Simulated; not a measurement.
In TiFe (CsCl type) the Ti atom of the primitive cell, with all its periodic images, is moved by 0.02 Å along x.

```
CELL_PARAMETERS angstrom
2.95000 0.00000 0.00000
0.00000 2.95000 0.00000
0.00000 0.00000 2.95000
ATOMIC_POSITIONS crystal
Ti 0.00678 0.00000 0.00000
Fe 0.50000 0.50000 0.50000
```

Method: development build, PBE, plane waves, all-electron PAW datasets generated for the crystal, point nucleus.

Cutoff 340 eV; k-mesh 8×8×8 Γ-centred; Fermi–Dirac smearing of 0.1 eV; no spin polarisation.

(1) What force results, and what does it mean for the zone-centre vibration?

Results:

(1) The force on it along the displacement is -0.1114 eV/Å, a force constant of 5.57 eV/Å². With the reduced mass of 25.77 u the zone-centre optical mode lies at 242 cm⁻¹ (7.27 THz) in this finite-step estimate.

```
atom  Fx (eV/Å)  Fy (eV/Å)  Fz (eV/Å)
 Ti1    -0.1114     0.0000     0.0000
 Fe2     0.1114     0.0000     0.0000
```

The k-mesh is modest, so these values aren't fully converged in k.
